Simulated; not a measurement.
# B: settings compared

Launch command:

```bash
dft run input.yaml --threads 1 --pin off --max-ram 2560MiB --backend cpu --events-out ev --progress --plain --runs-dir out
```

The input file (plane waves):

```yaml
crystal:
  lattice:
    - [0.0, 2.041184, 2.041184]
    - [2.041184, 0.0, 2.041184]
    - [2.041184, 2.041184, 0.0]
  atoms:
    - { symbol: B, position: [0.0, 0.0, 0.0] }
    - { symbol: B, position: [0.25, 0.25, 0.25] }
  symmetry: { tolerance: 0.0003 }
kpoints:
  mp_grid: { grid: [8, 8, 8], shift: [0, 0, 0] }
magnetization:
  spin_polarized: false
scf:
  occupations: { method: fermi_dirac }
hamiltonian:
  pseudopotentials: { kind: paw }
  xc: pbe
basis:
  ecutwfc: 420
output:
  forces: true
  stress: true
  eigenvalues: true
```

Origin of the cell: a known structure type with other elements, at an estimated volume, so it need not be a known compound.

The smearing width isn't typed, so it takes its default of 0.1 eV.

Output of this run (shortened):

```
Pseudopotentials: kind: paw
Pseudopotential: B, paw, valence charge 3, recommended cutoff 420 eV (normal), B.paw
Functional definition: PBE
  exchange = pbe_x(kappa = kappa, mu = beta*pi^2/3)
  correlation = pbe_c(beta = beta)
Crystal: 2 atoms, lattice volume = 17.009 Å³
Basis set: ecut = 420 eV, 331 PW (Γ), exchange–correlation on 40×40×40 points (8 copies of the dense FFT grid, shifted against one another)
Bands: 7, of which v1, the nominal top of the filled ones, is band 3 counted from 1 (2 counted from 0)
Symmetry: 48 space group operations
Space group: Fd-3m (ITA 227), of the structure as read, at distance tolerance 7.7e-4 Å
k-points: 29 of 512
Initial density: superposition of atomic densities (neutral atoms: chi_scale 0, normalization atom), corrected by the library's trained network
Functional: x = pbe(κ = 0.804, μ = 0.219515), c = pbe(β = 0.066725)
SCF iter   1: F=—  HF=-309.947534 eV  Δρ=1.33e-3  dr2=9.80e-5
SCF iter   2: F=—  HF=-309.947439 eV  Δρ=6.90e-4  dr2=2.82e-5
SCF iter   3: F=—  HF=-309.947489 eV  Δρ=8.94e-5  dr2=1.29e-6
SCF iter   4: F=—  HF=-309.947489 eV  Δρ=4.31e-5  dr2=3.08e-7
SCF iter   5: F=-309.947489 eV  HF=-309.947489 eV  Δρ=6.34e-6  dr2=3.87e-9
SCF iter   6: F=-309.947489 eV  HF=-309.947489 eV  Δρ=1.74e-6  dr2=3.13e-10
SCF 1 converged in 6 iterations: F = -309.947489 eV  dr2 = 3.13e-10
SCF converged after 6 iterations
Free energy (F): -309.947489 eV
Harris-Foulkes:  -309.947489 eV  (|F-HF|=6.85e-11)
Internal energy: -309.918159 eV  (E = F + TS)
E sigma→0 (E₀):  -309.932824 eV
Entropy (-TS):   -0.029329 eV (-14.665 meV/atom)
Fermi energy:    6.308884 eV
--- Per-component energies (eV) ---
  E_band       = 9.931203
  E_kinetic    = 90.301033
  E_local      = -44.027443  (includes V_loc(G=0)·N_el)
  E_nonlocal   = 25.628227
  E_hartree    = 8.270762
  E_xc         = -61.931962
  E_vxc        = -73.201164  (∫ρ·V_xc dr)
  E_paw        = -157.152182  (= ΣΔE_a)
  E_vpaw       = -5.310897  (= ΣTr[D̂ρ^β])
  E_aug_tail   = -0.000004  (compensation charges beyond the density's cutoff)
  E_ewald      = -171.006592
  E_smearing   = -0.029329  (= −TS)
  Σ components = -309.947489   (vs F -309.947489, Δ=0.00e0)
--- Forces (eV/Å), atoms counted from 1 ---
  atom   1  B      0.000000    -0.000000    -0.000000
  atom   2  B      0.000000    -0.000000     0.000000
  max |Σ_I F_I| component: 1.20e-16 eV/Å
--- Stress (GPa, compression-positive) ---
       -3.908857       0.000000       0.000000
        0.000000      -3.908857      -0.000000
        0.000000       0.000000      -3.908857
  P = ⅓ Tr σ = -3.9089 GPa (-39.089 kbar)
```

The same input was run again with these changes:

1. `hamiltonian.xc` pbe → pbesol
2. `scf.occupations.method` fermi_dirac → cold; `scf.occupations.width` default → 0.3; `scf.convergence.dr2_threshold` default → 1.0e-05; `kpoints.mp_grid.grid` [8, 8, 8] → [12, 12, 12]
3. `scf.n_extra_bands` default → 32; `accuracy` default → high
4. `kpoints.mp_grid.grid` [8, 8, 8] → [1, 1, 1]; `scf.max_iter` default → 75

```
 run        end  SCF iterations  P (GPa)  max force component (eV/Å)  moment (μB)  ΔE(σ→0) (meV/atom)
base  converged               6    -3.91                       0.000            –                   0
   1  converged               6    -6.40                       0.000            –                   –
   2  converged               3    -3.92                       0.000            –                3.35
   3  converged               6    -3.91                       0.000            –                0.00
   4  converged               6   129.79                       0.000            –             9229.05
```

Energies are compared only where functional, datasets, charge and starting cell are the same.

Not properties of the system: run 2 (too coarse or loose: `scf.occupations.width` = 0.3, `scf.convergence.dr2_threshold` = 1.0e-05), run 4 (one k-point for a small cell).

Caveats of the base run: the k mesh is coarse if the cell is a metal.

Run 2: the SCF threshold is loose for forces; wide smearing.

Timing: 5 timed runs behind this (inputs of 2 atoms) took 0.18 to 0.64 s of wall time each (median 0.32 s), on one thread of Intel Xeon 6975P-C (Granite Rapids). The hosts were shared, so the times are rough. The program was a development build.
